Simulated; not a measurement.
Level: PBE, no spin polarisation; 420 eV; 7×7×3 Γ-centred mesh; fermi-dirac occupations (width 0.038 eV); the program, fixed geometry.

Computed maps in the lattice plane spanned by a (left to right, 3.80 Å, 12 points from zero) and c (bottom to top, 9.37 Å, 26 points from zero), 90° apart, at height 0.750 along b. The fields are smooth PAW ones with compensation charges, not the true ones near nuclei.

Valence density. Digits on a logarithmic scale: 0 up to 0.03 e/Å³, each further digit a factor of 1.6, 9 from 1.3 e/Å³ up:
```
468999986422
357999975322
246788764211
134566543111
112333321111
211111111222
321000012333
331000013344
432111123444
433222233444
334455443333
345677654333
356999965322
358999985322
457999975433
456899865444
455666655444
544444444555
543322334555
543211234555
543211234566
543222234566
544444444555
555666655555
457899875444
468999986433
```

Task: The cell is As$_{2}$Se$_{3}$. Which atoms lie within 0.2 Å of this plane, and where (fractions of a and c)?

Result: Se at (0.38, 0.97), As at (0.39, 0.45). The whole cell:
```xyz
10
Lattice="0.0000 3.8017 0.0000 6.8039 -1.9009 0.0000 0.8166 0.0000 -9.3339" Properties=species:S:1:pos:R:3 pbc="T T T"
Se    5.8918    0.0000   -9.0166
Se    1.7288    1.9009   -0.3174
Se    4.3516    1.9009   -6.1884
Se    3.2689    0.0000   -3.1455
As    2.0181    1.9009   -5.1803
As    5.6024    0.0000   -4.1536
Se    1.0218    0.0000   -6.7018
Se    6.5988    1.9009   -2.6322
As    3.4878    0.0000   -7.9805
As    4.1327    1.9009   -1.3534
```

Origin: a known structure type with other elements, at an estimated volume, so it need not be a known compound.

Run time: the run behind this (10 atoms in its input) took 3 min (wall time) on one thread (processor not recorded). The program was a development build.
